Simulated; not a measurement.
Method: DFT PBE, scalar-relativistic, plane waves, PAW. All cells share a 420 eV cutoff and Γ-centred k meshes spaced about 0.3 Å⁻¹ or finer (0.25 for metals, 2π included). No spin polarisation.

This relaxed Be2Cd4Te cell comes from a structure search over trial cells.

```yaml
crystal:
  lattice:
    - [-2.12577, 2.12577, 8.09307]
    - [2.12577, -2.12577, 8.09307]
    - [2.12577, 2.12577, -8.09307]
  atoms:
    - { symbol: Be, position: [0.74505, 0.74505, 0.00000] }
    - { symbol: Be, position: [0.25495, 0.25495, 0.00000] }
    - { symbol: Cd, position: [0.35434, 0.85434, 0.50000] }
    - { symbol: Cd, position: [0.85434, 0.35434, 0.50000] }
    - { symbol: Cd, position: [0.64566, 0.14566, 0.50000] }
    - { symbol: Cd, position: [0.14566, 0.64566, 0.50000] }
    - { symbol: Te, position: [0.00000, 0.00000, 0.00000] }
```

Wave vectors count in units of this cell's reciprocal vectors.

Question: Is it a true minimum?

Answer: No. The phonons at Γ go imaginary, to 51i cm⁻¹ at q = (0.00, 0.00, 0.00). (Phonon run: 10×10×10 k mesh, Gaussian smearing of 0.10 eV.) With atoms moved at random and symmetry off, it falls by 56 meV/atom into P-1 (No. 2). Conventional cell: a = 4.155 Å, b = 4.682 Å, c = 8.142 Å, α = 81.6°, β = 77.5°, γ = 86.0°. Be has 1 Be at 2.26 Å, 1 Be at 2.41 Å and 6 Cd at 2.48–2.79 Å; around Cd on its first site lie 2 Be at 2.54–2.57 Å, 1 Be at 2.79 Å, 5 Cd at 3.01–3.39 Å, 1 Be at 3.29 Å and 2 Te at 3.32–3.33 Å; Cd on its second site is surrounded by 2 Be at 2.48–2.57 Å, 1 Be at 2.72 Å, 3 Cd at 3.01–3.20 Å and 2 Te at 3.05–3.10 Å; Te has 4 Cd at 3.05–3.10 Å and 4 Cd at 3.32–3.33 Å.

```cif
data_structure
_symmetry_space_group_name_H-M 'P 1'
_symmetry_Int_Tables_number 1
_cell_length_a 4.1550
_cell_length_b 4.6819
_cell_length_c 8.1417
_cell_angle_alpha 81.583
_cell_angle_beta 77.482
_cell_angle_gamma 86.008
_cell_volume 152.84
loop_
_atom_site_label
_atom_site_type_symbol
_atom_site_fract_x
_atom_site_fract_y
_atom_site_fract_z
_atom_site_occupancy
Be1 Be 0.28385 0.41730 0.45974 1
Be2 Be 0.71615 0.58269 0.54026 1
Cd1 Cd 0.63385 0.05835 0.67010 1
Cd2 Cd 0.10661 0.56444 0.74740 1
Cd3 Cd 0.36615 0.94165 0.32990 1
Cd4 Cd 0.89339 0.43556 0.25260 1
Te1 Te 0.00000 0.00000 0.00000 1
```

Spin–orbit coupling, which can matter for Te, is left out. Phonons of metals hang on the k mesh and the smearing.

Wall times, where recorded: PBE cell relaxation (2 runs, 7 atoms), 3.2 to 5.9 min each on 1 to 4 threads; PBE phonon run, 13 min on 3 threads. They ran on Intel Xeon at 2.7 GHz. Launch command of the longest: `dft run input.yaml --threads 3 --pin off --max-ram 7680MiB --backend cpu --events-out ev --progress --plain --runs-dir out`. The times give a sense of scale, and aren't a controlled comparison. The hosts were shared, and the program was a development build.
